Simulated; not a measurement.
## Hf2SnSe6 (P-3m1)

Method: DFT PBE, scalar-relativistic, plane waves, PAW.

Cutoff 420 eV; k points 12×12×2 on the computed 9-atom cell (Γ-centred); Gaussian smearing, width 0.02 eV; no spin polarisation.

The structure is relaxed at this level of theory with its symmetry kept, and needn't be the ground state of this composition.

```
Hf Sn Se
1.0
     3.80506    0.00000    0.00000
    -1.90253    3.29527    0.00000
     0.00000    0.00000   21.19257
Hf Sn Se
2 1 6
Cartesian
  0.0000 0.0000 7.0852
  0.0000 0.0000 14.1074
  0.0000 0.0000 0.0000
  1.9025 1.0984 5.5231
  1.9025 1.0984 12.5455
  1.9025 1.0984 19.5767
  0.0000 2.1968 1.6158
  0.0000 2.1968 8.6470
  0.0000 2.1968 15.6695
```

| Quantity | Value |
| --- | --- |
| Space group | P-3m1 (No. 164) |
| Volume per atom | 29.53 Å³ |
| Formation energy from the elements' standard states (uncorrected) | -1.006 eV/atom |
| Kohn–Sham band gap | 0.45 eV, indirect from A to L |
| Orbital (Löwdin) character of the top 1 eV of the valence band | Se 4p 93 % |
| Orbital (Löwdin) character of the lowest 1 eV of the conduction band | Hf 5d 49 %, Se 4p 33 %, Sn 5s 11 % |
| Electron masses at the edge by direction of the standard setting (m_e; one valley, along these axes only; no spin-orbit coupling) | x: 0.21; y: 0.77; z: 4.5 |
| Hole masses at the edge by direction of the standard setting (m_e; one valley, along these axes only; no spin-orbit coupling) | x: 0.35, 0.13, 0.34, 0.13; y: 0.35, 0.13, 0.35, 0.13; z: over 30, over 30, over 30, over 30 |
| Bader charge by site (e) | Hf (2 in the cell) 1.99, Sn (1 in the cell) 1.25, Se (2 in the cell) -0.99, Se (2 in the cell) -0.99, Se (2 in the cell) -0.62 |

Spin-orbit coupling is left out, which matters for the bands of heavy elements. The cell holds layers, chains or molecules and no dispersion correction was added, so their binding is poorly described.

The cell was found from a structure generator's guess, not taken from experiment. Kohn–Sham gaps at this level usually fall short of measured ones. Löwdin shares on free-atom orbitals overweight diffuse shells in the empty bands.

Wall time of the runs with 9 atoms in the input, where recorded: PBE single point, 3.1 min; PBE cell relaxation, 4.5 min. They ran on one thread of Intel Xeon 6975P-C (Granite Rapids). Launch command: `dft run input.yaml --threads 1 --pin off --max-ram 2560MiB --backend cpu --events-out ev --progress --plain --runs-dir out`. This isn't a like-for-like benchmark. The hosts were shared, so the times are rough. The program was a development build.
